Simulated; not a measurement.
All numbers below come from DFT PBE, scalar-relativistic, plane waves, PAW. Settings: cutoff 420 eV, Γ-centred meshes spaced at most about 0.3 Å⁻¹, and about 0.25 Å⁻¹ or finer for metals (2π included), Gaussian smearing. No spin polarisation.

Each guess is relaxed in cell and atoms at zero pressure, on a coarse mesh first where it starts far from rest and then on a converged one. The steps can't lower the symmetry of the start, but it can rise. Energies are static (0 K, no zero-point motion).

Two unrelaxed guesses for GaP₂:

A.

```yaml
crystal:
  lattice:
    - [3.23828, 0.00000, 0.00000]
    - [0.00000, 3.23828, 0.00000]
    - [0.00000, 0.00000, 6.61620]
  atoms:
    - { symbol: Ga, position: [0.00000, 0.00000, 0.50000] }
    - { symbol: P, position: [0.00000, 0.00000, 0.74978] }
    - { symbol: P, position: [0.00000, 0.00000, 0.25022] }
```

B.

```yaml
crystal:
  lattice:
    - [0.00000, 3.27593, 3.27593]
    - [3.27593, 0.00000, 3.27593]
    - [3.27593, 3.27593, 0.00000]
  atoms:
    - { symbol: Ga, position: [0.50000, 0.50000, 0.50000] }
    - { symbol: P, position: [0.25000, 0.25000, 0.25000] }
    - { symbol: P, position: [0.00000, 0.00000, 0.00000] }
```

Question: Which guess leads to the lower structure, and by how much?

Answer: A ends lower, by 300 meV/atom. A: P4/mmm at 23.1 Å³/atom → P4/mmm at 16.9 Å³/atom; B: F-43m at 23.4 Å³/atom → F-43m at 18.2 Å³/atom. Counting P atoms around Ga (those within 1.25 times the shortest such distance or 1.15 times the sum of covalent radii, 1.27 where that leaves under three; a plus sign parts nearer from farther groups; the shortest distance is added where it exceeds 1.18 times the sum of covalent radii), the end of A has Ga 2 from 2.7 Å and the end of B has Ga 4+6. The end of A holds P–P pairs (shortest 2.28 Å); in the end of B the shortest P–P distance is 2.61 Å, near bonding range too. End of A. Conventional cell: a = 2.556 Å, c = 7.762 Å. Around Ga lie 4 Ga at 2.56 Å and 2 P at 2.74 Å; P has 1 P at 2.28 Å, 4 P at 2.56 Å and 1 Ga at 2.74 Å. End of B. Conventional cell: a = 6.023 Å. Ga is surrounded by 4 P at 2.61 Å and 6 P at 3.01 Å; P on its first site has 4 Ga at 2.61 Å and 4 P at 2.61 Å; P on its second site has 4 P at 2.61 Å and 6 Ga at 3.01 Å.

Ends held by symmetry can be saddle points. Neither end is the lowest form computed: that has the marcasite type, space group Pnnm (No. 58) and lies 192 meV/atom below the better end. Even the lowest of the cells shown lies +0.15 eV/atom against the elements. In P4/mmm, F-43m an odd number of electrons in the primitive cell allows no gap without spin; a larger cell or a magnetic state could open one. Some structure types and database cells were kept out of the candidates from the start, so a known form may be missing.
